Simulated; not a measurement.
## C started midway between two neighbours in zincblende ZnSe, 65 atoms, charge 0

All numbers come from an electronic-structure code (PAW, plane waves, no spin–orbit coupling) at the single k point (¼, ¼, ¼) without its symmetry partners. The atoms were relaxed with PBEsol in a fixed cell; other functionals are single points on those atoms unless said otherwise. The valence top and gap of the host come from its small cell on a dense mesh, with the band extrema sought between the mesh points, lined up by the mean potential, PBEsol gap 1.24 eV, HSE06 gap 2.50 eV, r²SCAN gap 1.94 eV.

Cell: a = 11.267 Å, b = 11.267 Å, c = 11.267 Å, α = 90.00°, β = 90.00°, γ = 90.00°.

Nearest atoms after relaxation, from the placed atom (for vacancies from the middle of the vacant sites): Se at 1.83 Å, Zn at 1.94 Å, Zn at 1.96 Å, Zn at 3.36 Å, Zn at 3.36 Å, Se at 3.54 Å, Se at 3.54 Å, Se at 3.56 Å.

Chemical potentials μ are those of reference phases of the elements at zero temperature by the same functional (the usual solids, diamond for C, grey Sn, and the molecules H2, N2, O2, F2, Cl2, Br2 and S8).

| functional | E(defect) − E(host) − Σ nμ + q·E_VBM (eV) | monopole (eV) | alignment (eV) | formation energy at E_F = VBM (eV) | moment (μB) | wall time, shared host |
| --- | --- | --- | --- | --- | --- | --- |
| PBEsol | 5.32 | 0.00 | 0.00 | 5.32 | 0 (no spin) | 12 s on NVIDIA GB200 (relaxation) |
| HSE06 | 5.93 | 0.00 | 0.00 | 5.93 | 0 (no spin) | 43 s on NVIDIA GB200 |
| r²SCAN | 5.60 | 0.00 | 0.00 | 5.60 | 0 (no spin) | 6.2 s on NVIDIA GB200 |

HSE06 one-electron levels near the gap (the ten most localised at most), from the host's valence top:

| level (eV) | spin | filling | atoms sharing it | element of the atom with most weight |
| --- | --- | --- | --- | --- |
| -0.14 | both | 2.00 | 47.3 | spread |
| -0.14 | both | 2.00 | 47.8 | spread |
| 0.65 | both | 2.00 | 5.4 | Se |
| 2.26 | both | 0.00 | 3.4 | C |

r²SCAN one-electron levels near the gap (the ten most localised at most), from the host's valence top:

```tsv
level (eV)	spin	filling	atoms sharing it	element of the atom with most weight
-0.13	both	2.00	49.4	spread
-0.12	both	2.00	49.3	spread
0.72	both	2.00	5.7	Se
1.61	both	0.00	3.5	C
```

All elements are taken at their own reference at once; growth conditions shift these energies, within the limits that competing phases set.

One k point and a cell of this size can leave errors of several tenths of an eV in such numbers.
